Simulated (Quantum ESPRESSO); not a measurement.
# AlN (F-43m): modes at Γ and the response to a field, part 4 of 5

Which modes does AlN (F-43m) have at the zone centre?

Quantum ESPRESSO 7.5; DFT PBE, scalar-relativistic, plane waves, PseudoDojo norm-conserving pseudopotentials.

So far. Step 6 (Zone-centre analysis): The rule moves no optical mode by more than 0.1 cm⁻¹. Step 8 (Modes along a direction of q (1 0 0)): The field moves one mode, from 643 to 873 cm⁻¹; the others stay.

### Step 10. Zone-centre response, volume × 0.94

It starts from a fresh copy of the ground state of step 9.

Input file ph.in:

```
phonons
&inputph
   prefix = 'x'
   outdir = './tmp'
   fildyn = 's.dyn'
   tr2_ph = 1.0d-18
   epsil = .true.
/
0.000000000000 0.000000000000 0.000000000000
```

Command:

```bash
OMP_NUM_THREADS=1 mpirun -n 4 ph.x -nk 4 -in ph.in > ph.out
```

The log of the run:

```text
[banners, grids, parts of the stress and lines that vanish by symmetry left out]
[banner, memory and clock lines left out]
Program PHONON v.7.5

     ./tmp/x.save/

     IMPORTANT: XC functional enforced from input :
     Exchange-correlation= PBE
                           (   1   4   3   4   0   0   0)
     Any further DFT definition will be discarded
     Please, verify this is what you really want

     G-vector sticks info

     Reading collected, re-writing distributed wavefunctions in ./tmp/

     Number and degeneracy of irreps per q-point
       N         xq(1)         xq(2)         xq(3)   N irreps
       1   0.000000000   0.000000000   0.000000000       2
        3   3

     Calculation of q =    0.0000000   0.0000000   0.0000000

     phonons

     bravais-lattice index     =            0
     lattice parameter (alat)  =       5.7599  a.u.
     unit-cell volume          =     135.1213 (a.u.)^3
     number of atoms/cell      =            2
     number of atomic types    =            2
     kinetic-energy cut-off    =      92.0000  Ry
     charge density cut-off    =     368.0000  Ry
     convergence threshold     =      1.0E-18
     beta                      =       0.7000
     number of iterations used =            4
     Exchange-correlation= PBE
                           (   1   4   3   4   0   0   0)

     celldm(1)=    5.75987  celldm(2)=    0.00000  celldm(3)=    0.00000
     celldm(4)=    0.00000  celldm(5)=    0.00000  celldm(6)=    0.00000

     crystal axes: (cart. coord. in units of alat)
               a(1) = ( -0.7071  0.0000  0.7071 )
               a(2) = (  0.0000  0.7071  0.7071 )
               a(3) = ( -0.7071  0.7071  0.0000 )

     reciprocal axes: (cart. coord. in units 2 pi/alat)
               b(1) = ( -0.7071 -0.7071  0.7071 )
               b(2) = (  0.7071  0.7071  0.7071 )
               b(3) = ( -0.7071  0.7071 -0.7071 )

     Atoms inside the unit cell:

     Cartesian axes

     site n.  atom      mass           positions (alat units)
        1  Al     26.9815   tau(    1) = (    0.00000    0.00000    0.00000  )
        2  N      14.0070   tau(    2) = (   -1.06066    1.06066    1.06066  )

     Computing dynamical matrix for
                    q = (   0.0000000   0.0000000   0.0000000 )

     25 Sym.Ops. (with q -> -q+G )

     G cutoff =  309.2530  (  16145 G-vectors)     FFT grid: ( 36, 36, 36)
     number of k points=    72
                       cart. coord. in units 2pi/alat
        k(    1) = (   0.0000000   0.0000000   0.0000000), wk =   0.0011574
        k(    2) = (  -0.0589256   0.0589256  -0.0589256), wk =   0.0092593
        k(    3) = (  -0.1178511   0.1178511  -0.1178511), wk =   0.0092593
        [... further k-points left out ...]

     PseudoPot. # 1 for Al read from file:
     ./pseudo/Al.upf
     Pseudo is Norm-conserving + core correction, Zval =  3.0
     Using radial grid of 1876 points,  6 beta functions with:
                l(1) =   0
                l(2) =   0
                l(3) =   1
                l(4) =   1
                l(5) =   2
                l(6) =   2

     PseudoPot. # 2 for N  read from file:
     ./pseudo/N.upf
     Pseudo is Norm-conserving + core correction, Zval =  5.0
     Using radial grid of 1058 points,  4 beta functions with:
                l(1) =   0
                l(2) =   0
                l(3) =   1
                l(4) =   1

     Mode symmetry, T_d (-43m)  point group:

     Electric field:
     Dielectric constant
     Born effective charges as d Force / d E

     Atomic displacements:
     There are    2 irreducible representations

     Representation     1      3 modes -  To be done

     Representation     2      3 modes -  To be done

     Alpha used in Ewald sum =   2.8000

     Electric Fields Calculation

      iter #   1   av.it.:   7.0
      thresh= 1.000E-02 alpha_mix =  0.700 |ddv_scf|^2 =  4.343E-08

      iter #   2   av.it.:  12.0
      thresh= 2.084E-05 alpha_mix =  0.700 |ddv_scf|^2 =  1.180E-09

      iter #   3   av.it.:  12.0
      thresh= 3.435E-06 alpha_mix =  0.700 |ddv_scf|^2 =  1.181E-10

      iter #   4   av.it.:  11.9
      thresh= 1.087E-06 alpha_mix =  0.700 |ddv_scf|^2 =  1.208E-12

      iter #   5   av.it.:  12.3
      thresh= 1.099E-07 alpha_mix =  0.700 |ddv_scf|^2 =  1.300E-15

      iter #   6   av.it.:  12.0
      thresh= 3.606E-09 alpha_mix =  0.700 |ddv_scf|^2 =  3.760E-17

      iter #   7   av.it.:  11.6
      thresh= 6.132E-10 alpha_mix =  0.700 |ddv_scf|^2 =  8.211E-19

     End of electric fields calculation

          Dielectric constant in cartesian axis

          (       4.472909100       0.000000000       0.000000000 )
          (       0.000000000       4.472909100       0.000000000 )
          (       0.000000000      -0.000000000       4.472909100 )

          Effective charges (d Force / dE) in cartesian axis without acoustic sum rule applied (asr)

           atom    1  Al    Mean Z*:        2.51781
      Ex  (        2.51781       -0.00000       -0.00000 )
      Ey  (       -0.00000        2.51781        0.00000 )
      Ez  (       -0.00000        0.00000        2.51781 )
           atom    2  N     Mean Z*:       -2.51767
      Ex  (       -2.51767       -0.00000       -0.00000 )
      Ey  (        0.00000       -2.51767       -0.00000 )
      Ez  (       -0.00000       -0.00000       -2.51767 )

          Effective charges Sum: Mean:        0.00015
              0.00015        0.00000       -0.00000
             -0.00000        0.00015       -0.00000
             -0.00000       -0.00000        0.00015

          Effective charges (d Force / dE) in cartesian axis with asr applied:
           atom    1  Al    Mean Z*:        2.51774
      E*x (        2.51774        0.00000        0.00000 )
      E*y (       -0.00000        2.51774        0.00000 )
      E*z (        0.00000        0.00000        2.51774 )
           atom    2  N     Mean Z*:       -2.51774
      E*x (       -2.51774       -0.00000       -0.00000 )
      E*y (        0.00000       -2.51774       -0.00000 )
      E*z (       -0.00000       -0.00000       -2.51774 )

     Representation #   1 modes #   1   2   3

     Self-consistent Calculation

      iter #   1   av.it.:   8.0
      thresh= 1.000E-02 alpha_mix =  0.700 |ddv_scf|^2 =  5.553E-07

      iter #   2   av.it.:  12.5
      thresh= 7.452E-05 alpha_mix =  0.700 |ddv_scf|^2 =  4.704E-09

      iter #   3   av.it.:  12.5
      thresh= 6.859E-06 alpha_mix =  0.700 |ddv_scf|^2 =  1.091E-10

      iter #   4   av.it.:  12.6
      thresh= 1.045E-06 alpha_mix =  0.700 |ddv_scf|^2 =  7.183E-13

      iter #   5   av.it.:  12.3
      thresh= 8.475E-08 alpha_mix =  0.700 |ddv_scf|^2 =  3.161E-15

      iter #   6   av.it.:  12.0
      thresh= 5.622E-09 alpha_mix =  0.700 |ddv_scf|^2 =  7.622E-17

      iter #   7   av.it.:  11.8
      thresh= 8.731E-10 alpha_mix =  0.700 |ddv_scf|^2 =  1.512E-18

      iter #   8   av.it.:  11.9
      thresh= 1.230E-10 alpha_mix =  0.700 |ddv_scf|^2 =  1.637E-20

     End of self-consistent calculation

     Convergence has been achieved

     Representation #   2 modes #   4   5   6

     Self-consistent Calculation

      iter #   1   av.it.:   5.8
      thresh= 1.000E-02 alpha_mix =  0.700 |ddv_scf|^2 =  3.768E-09

      iter #   2   av.it.:  12.6
      thresh= 6.139E-06 alpha_mix =  0.700 |ddv_scf|^2 =  2.586E-10

      iter #   3   av.it.:  12.3
      thresh= 1.608E-06 alpha_mix =  0.700 |ddv_scf|^2 =  3.708E-12

      iter #   4   av.it.:  12.6
      thresh= 1.925E-07 alpha_mix =  0.700 |ddv_scf|^2 =  5.802E-14

      iter #   5   av.it.:  12.6
      thresh= 2.409E-08 alpha_mix =  0.700 |ddv_scf|^2 =  2.741E-16

      iter #   6   av.it.:  12.7
      thresh= 1.656E-09 alpha_mix =  0.700 |ddv_scf|^2 =  1.125E-17

      iter #   7   av.it.:  12.7
      thresh= 3.354E-10 alpha_mix =  0.700 |ddv_scf|^2 =  8.789E-20

     End of self-consistent calculation

     Convergence has been achieved

     Number of q in the star =    1
     List of q in the star:
          1   0.000000000   0.000000000   0.000000000

          Dielectric constant in cartesian axis

          (       4.472909100       0.000000000       0.000000000 )
          (       0.000000000       4.472909100       0.000000000 )
          (       0.000000000      -0.000000000       4.472909100 )

          Effective charges (d Force / dE) in cartesian axis without acoustic sum rule applied (asr)

           atom    1  Al    Mean Z*:        2.51781
      Ex  (        2.51781       -0.00000       -0.00000 )
      Ey  (       -0.00000        2.51781        0.00000 )
      Ez  (       -0.00000        0.00000        2.51781 )
           atom    2  N     Mean Z*:       -2.51767
      Ex  (       -2.51767       -0.00000       -0.00000 )
      Ey  (        0.00000       -2.51767       -0.00000 )
      Ez  (       -0.00000       -0.00000       -2.51767 )

          Effective charges Sum: Mean:        0.00015
              0.00015        0.00000       -0.00000
             -0.00000        0.00015       -0.00000
             -0.00000       -0.00000        0.00015

          Effective charges (d Force / dE) in cartesian axis with asr applied:
           atom    1  Al    Mean Z*:        2.51774
      E*x (        2.51774        0.00000        0.00000 )
      E*y (       -0.00000        2.51774        0.00000 )
      E*z (        0.00000        0.00000        2.51774 )
           atom    2  N     Mean Z*:       -2.51774
      E*x (       -2.51774       -0.00000       -0.00000 )
      E*y (        0.00000       -2.51774       -0.00000 )
      E*z (       -0.00000       -0.00000       -2.51774 )

     Diagonalizing the dynamical matrix

     q = (    0.000000000   0.000000000   0.000000000 )

 **************************************************************************
     freq (    1) =       0.034646 [THz] =       1.155659 [cm-1]
     freq (    2) =       0.034646 [THz] =       1.155659 [cm-1]
     freq (    3) =       0.034646 [THz] =       1.155659 [cm-1]
     freq (    4) =      21.048014 [THz] =     702.086174 [cm-1]
     freq (    5) =      21.048014 [THz] =     702.086174 [cm-1]
     freq (    6) =      21.048014 [THz] =     702.086174 [cm-1]
 **************************************************************************

     Mode symmetry, T_d (-43m)  point group:

     freq (   1-   3) =          1.2  [cm-1]   --> T_2  G_15 P_4   I+R
     freq (   4-   6) =        702.1  [cm-1]   --> T_2  G_15 P_4   I+R
```

The job ended after 55 s (4 MPI ranks of Arm Neoverse V2, shared host).

This step gave:

```
miss of the charge sum rule                                       : 1.40e-4 e
largest acoustic frequency at the zone centre before the sum rule : 1.16 cm⁻¹
highest optical zone-centre mode (no LO-TO term)                  : 702.1 cm⁻¹
lowest optical zone-centre mode                                   : 702.1 cm⁻¹
mean high-frequency dielectric constant                           : 4.473
largest Born charge in size (third of the trace)                  : 2.518 e
```

Born charge (rows field, columns displacement), before the sum rule (e), principal values of the symmetric part by kind of site:

```
atom  atoms with these values    low  middle   high   mean
 Al1                        1   2.52    2.52   2.52   2.52
  N2                        1  -2.52   -2.52  -2.52  -2.52
```

In full for N2:

```
-2.52  0.00  0.00
 0.00 -2.52  0.00
 0.00  0.00 -2.52
```

High-frequency dielectric tensor:

```
4.47 0.00 0.00
0.00 4.47 0.00
0.00 0.00 4.47
```

The highest optical mode without the LO-TO term lies at 702.1 cm⁻¹.

### Step 11. Ground state, volume × 0.97

Input file scf.in:

```
&control
   calculation = 'scf'
   prefix = 'x'
   outdir = './tmp'
   pseudo_dir = './pseudo'
   tprnfor = .true.
   tstress = .true.
/
&system
   ibrav = 0
   nat = 2
   ntyp = 2
   ecutwfc = 92.0
   occupations = 'fixed'
   nbnd = 6
/
&electrons
   conv_thr = 1.0d-12
   mixing_beta = 0.7
   electron_maxstep = 100
/
ATOMIC_SPECIES
 Al     26.9815  Al.upf
 N      14.0070  N.upf
CELL_PARAMETERS angstrom
    -2.177945513    0.000000000    2.177945513
     0.000000000    2.177945513    2.177945513
    -2.177945513    2.177945513    0.000000000
ATOMIC_POSITIONS crystal
 Al     0.000000000   0.000000000   0.000000000
 N      0.750000000   0.750000000   0.750000000
K_POINTS automatic
 12 12 12 0 0 0
```

Command:

```bash
OMP_NUM_THREADS=1 mpirun -n 4 pw.x -nk 4 -in scf.in > scf.out
```

The log of the run:

```text
[banners, grids, parts of the stress and lines that vanish by symmetry left out]
[banner, memory and clock lines left out]
Program PWSCF v.7.5

[...]
kinetic-energy cutoff     =      92.0000  Ry
     charge density cutoff     =     368.0000  Ry
     scf convergence threshold =      1.0E-12
[...]
Exchange-correlation= PBE
                           (   1   4   3   4   0   0   0)
[...]
24 Sym. Ops. (no inversion) found
[...]
number of k points=    72
[...]
c_bands:  1 eigenvalues not converged
     c_bands:  1 eigenvalues not converged
[...]
End of self-consistent calculation
[...]
highest occupied, lowest unoccupied level (ev):     7.0435   10.3724
!    total energy              =     -25.58483120 Ry
[...]
convergence has been achieved in  18 iterations
[...]
atom    1 type  1   force =    -0.00000000   -0.00000000    0.00000000
     atom    2 type  2   force =     0.00000000    0.00000000   -0.00000000
     Total force =     0.000000     Total SCF correction =     0.000000
[...]
total   stress  (Ry/bohr**3)                   (kbar)     P=       62.60
[...]
XML data file, charge density, pseudopotentials, collected wavefunctions
```

Run time: 6.7 s. Hardware: 4 MPI ranks; 26 s of CPU time.

Read from the output:

- volume per atom: 10.33 Å³
- pressure: 6.260 GPa
- gap on the k-mesh: 3.329 eV

### Step 12. Zone-centre response, volume × 0.97

It starts from a fresh copy of the ground state of step 11.

ph.in is that of step 10.

Command:

```bash
OMP_NUM_THREADS=1 mpirun -n 4 ph.x -nk 4 -in ph.in > ph.out
```

The log of the run:

```text
[banners, grids, parts of the stress and lines that vanish by symmetry left out]
[banner, memory and clock lines left out]
Program PHONON v.7.5

[...]
Exchange-correlation= PBE
                           (   1   4   3   4   0   0   0)
[...]
kinetic-energy cut-off    =      92.0000  Ry
     charge density cut-off    =     368.0000  Ry
     convergence threshold     =      1.0E-18
[...]
Exchange-correlation= PBE
                           (   1   4   3   4   0   0   0)
[...]
q = (   0.0000000   0.0000000   0.0000000 )
     25 Sym.Ops. (with q -> -q+G )
     G cutoff =  315.7983  (  16529 G-vectors)     FFT grid: ( 36, 36, 36)
     number of k points=    72
[...]
Mode symmetry, T_d (-43m)  point group:
[...]
Dielectric constant
[...]
End of electric fields calculation
          Dielectric constant in cartesian axis
          (       4.525011957      -0.000000000       0.000000000 )
[...]
Ey  (       -0.00000        2.52216        0.00000 )
      Ez  (        0.00000        0.00000        2.52216 )
           atom    2  N     Mean Z*:       -2.52200
      Ex  (       -2.52200        0.00000        0.00000 )
      Ey  (        0.00000       -2.52200        0.00000 )
      Ez  (        0.00000        0.00000       -2.52200 )
          Effective charges Sum: Mean:        0.00015
[...]
Effective charges (d Force / dE) in cartesian axis with asr applied:
           atom    1  Al    Mean Z*:        2.52208
[...]
atom    2  N     Mean Z*:       -2.52208
[...]
q = (    0.000000000   0.000000000   0.000000000 )
[...]
freq (    1) =      -0.035322 [THz] =      -1.178215 [cm-1]
     freq (    2) =      -0.035322 [THz] =      -1.178215 [cm-1]
     freq (    3) =      -0.035322 [THz] =      -1.178215 [cm-1]
     freq (    4) =      20.129158 [THz] =     671.436432 [cm-1]
     freq (    5) =      20.129158 [THz] =     671.436432 [cm-1]
     freq (    6) =      20.129158 [THz] =     671.436432 [cm-1]
[...]
Mode symmetry, T_d (-43m)  point group:
     freq (   1-   3) =         -1.2  [cm-1]   --> T_2  G_15 P_4   I+R
     freq (   4-   6) =        671.4  [cm-1]   --> T_2  G_15 P_4   I+R
```

The job ended after 56 s (4 MPI ranks; 3.7 min of CPU time).

This step gave:

| Property | Result |
| --- | --- |
| miss of the charge sum rule | 1.60e-4 e |
| largest acoustic frequency at the zone centre before the sum rule | -1.18 cm⁻¹ |
| highest optical zone-centre mode (no LO-TO term) | 671.4 cm⁻¹ |
| lowest optical zone-centre mode | 671.4 cm⁻¹ |
| mean high-frequency dielectric constant | 4.525 |
| largest Born charge in size (third of the trace) | 2.522 e |

Born charge (rows field, columns displacement), before the sum rule (e), principal values of the symmetric part by kind of site:

```csv
atom,atoms with these values,low,middle,high,mean
Al1,1,2.52,2.52,2.52,2.52
N2,1,-2.52,-2.52,-2.52,-2.52
```

In full for Al1:

```
2.52 0.00 0.00
0.00 2.52 0.00
0.00 0.00 2.52
```

The highest optical mode without the LO-TO term lies at 671.4 cm⁻¹, -30.6 from the run before.

### Step 13. Self-consistent run for the response, volume × 1.03

Changes to scf.in since step 11:

```diff
@@ -25,5 +25,5 @@
 CELL_PARAMETERS angstrom
-    -2.177945513    0.000000000    2.177945513
-     0.000000000    2.177945513    2.177945513
-    -2.177945513    2.177945513    0.000000000
+    -2.221956270    0.000000000    2.221956270
+     0.000000000    2.221956270    2.221956270
+    -2.221956270    2.221956270    0.000000000
 ATOMIC_POSITIONS crystal
```

Command:

```bash
OMP_NUM_THREADS=1 mpirun -n 4 pw.x -nk 4 -in scf.in > scf.out
```

The log of the run:

```text
[banners, grids, parts of the stress and lines that vanish by symmetry left out]
[banner, memory and clock lines left out]
Program PWSCF v.7.5

[...]
kinetic-energy cutoff     =      92.0000  Ry
     charge density cutoff     =     368.0000  Ry
     scf convergence threshold =      1.0E-12
[...]
Exchange-correlation= PBE
                           (   1   4   3   4   0   0   0)
[...]
24 Sym. Ops. (no inversion) found
[...]
number of k points=    72
[...]
End of self-consistent calculation
[...]
highest occupied, lowest unoccupied level (ev):     6.4311    9.7266
!    total energy              =     -25.58493030 Ry
[...]
convergence has been achieved in  16 iterations
[...]
atom    1 type  1   force =    -0.00000000    0.00000000   -0.00000000
     atom    2 type  2   force =     0.00000000    0.00000000    0.00000000
     Total force =     0.000000     Total SCF correction =     0.000000
[...]
total   stress  (Ry/bohr**3)                   (kbar)     P=      -53.65
[...]
XML data file, charge density, pseudopotentials, collected wavefunctions
```

The job ended after 8.2 s (4 MPI ranks).

Numbers from this step:

```
volume per atom   : 10.97 Å³
pressure          : -5.365 GPa
gap on the k-mesh : 3.295 eV
```

### Step 14. Linear response at Γ, volume × 1.03

It starts from a fresh copy of the ground state of step 13.

ph.in is that of step 12.

Command:

```bash
OMP_NUM_THREADS=1 mpirun -n 4 ph.x -nk 4 -in ph.in > ph.out
```

The log of the run:

```text
[banners, grids, parts of the stress and lines that vanish by symmetry left out]
[banner, memory and clock lines left out]
Program PHONON v.7.5

[...]
Exchange-correlation= PBE
                           (   1   4   3   4   0   0   0)
[...]
kinetic-energy cut-off    =      92.0000  Ry
     charge density cut-off    =     368.0000  Ry
     convergence threshold     =      1.0E-18
[...]
Exchange-correlation= PBE
                           (   1   4   3   4   0   0   0)
[...]
q = (   0.0000000   0.0000000   0.0000000 )
     25 Sym.Ops. (with q -> -q+G )
     G cutoff =  328.6903  (  17573 G-vectors)     FFT grid: ( 40, 40, 40)
     number of k points=    72
[...]
Mode symmetry, T_d (-43m)  point group:
[...]
Dielectric constant
[...]
End of electric fields calculation
          Dielectric constant in cartesian axis
          (       4.643577605      -0.000000000      -0.000000000 )
[...]
Ey  (       -0.00000        2.53077       -0.00000 )
      Ez  (        0.00000       -0.00000        2.53077 )
           atom    2  N     Mean Z*:       -2.53061
      Ex  (       -2.53061        0.00000       -0.00000 )
      Ey  (       -0.00000       -2.53061        0.00000 )
      Ez  (       -0.00000        0.00000       -2.53061 )
          Effective charges Sum: Mean:        0.00016
[...]
Effective charges (d Force / dE) in cartesian axis with asr applied:
           atom    1  Al    Mean Z*:        2.53069
[...]
atom    2  N     Mean Z*:       -2.53069
[...]
q = (    0.000000000   0.000000000   0.000000000 )
[...]
freq (    1) =       0.028384 [THz] =       0.946783 [cm-1]
     freq (    2) =       0.028384 [THz] =       0.946783 [cm-1]
     freq (    3) =       0.028384 [THz] =       0.946783 [cm-1]
     freq (    4) =      18.446863 [THz] =     615.321129 [cm-1]
     freq (    5) =      18.446863 [THz] =     615.321129 [cm-1]
     freq (    6) =      18.446863 [THz] =     615.321129 [cm-1]
[...]
Mode symmetry, T_d (-43m)  point group:
     freq (   1-   3) =          0.9  [cm-1]   --> T_2  G_15 P_4   I+R
     freq (   4-   6) =        615.3  [cm-1]   --> T_2  G_15 P_4   I+R
```

Wall time 71 s (4 MPI ranks); 4.7 min of CPU time.

Read from the output:

```yaml
largest_acoustic_frequency_at_the_zone_centre_before_the_sum_rule: 0.95 cm⁻¹
highest_optical_zone_centre_mode_no_lo_to_term: 615.3 cm⁻¹
lowest_optical_zone_centre_mode: 615.3 cm⁻¹
mean_high_frequency_dielectric_constant: 4.644
largest_born_charge_in_size_third_of_the_trace: 2.531 e
```

Born charge (rows field, columns displacement), before the sum rule (e), principal values of the symmetric part by kind of site:

| atom | atoms with these values | low | middle | high | mean |
| --- | --- | --- | --- | --- | --- |
| Al1 | 1 | 2.53 | 2.53 | 2.53 | 2.53 |
| N2 | 1 | -2.53 | -2.53 | -2.53 | -2.53 |

In full for Al1:

```
2.53 0.00 0.00
0.00 2.53 0.00
0.00 0.00 2.53
```

The highest optical mode without the LO-TO term lies at 615.3 cm⁻¹, -56.1 from the run before.

[end of part 4 of 5]

[Host names and launcher messages were left out of these logs when they were recorded.]

[Logs are printed without paths, hosts, clocks, repeated set-up lines and the standing remarks that a program may print on its own settings, such as how far it seeks lower states.]

[Hosts, paths, dates, database ids (printed as entryN), source tags and the programs' standing remarks are cut or masked in the printed files.]
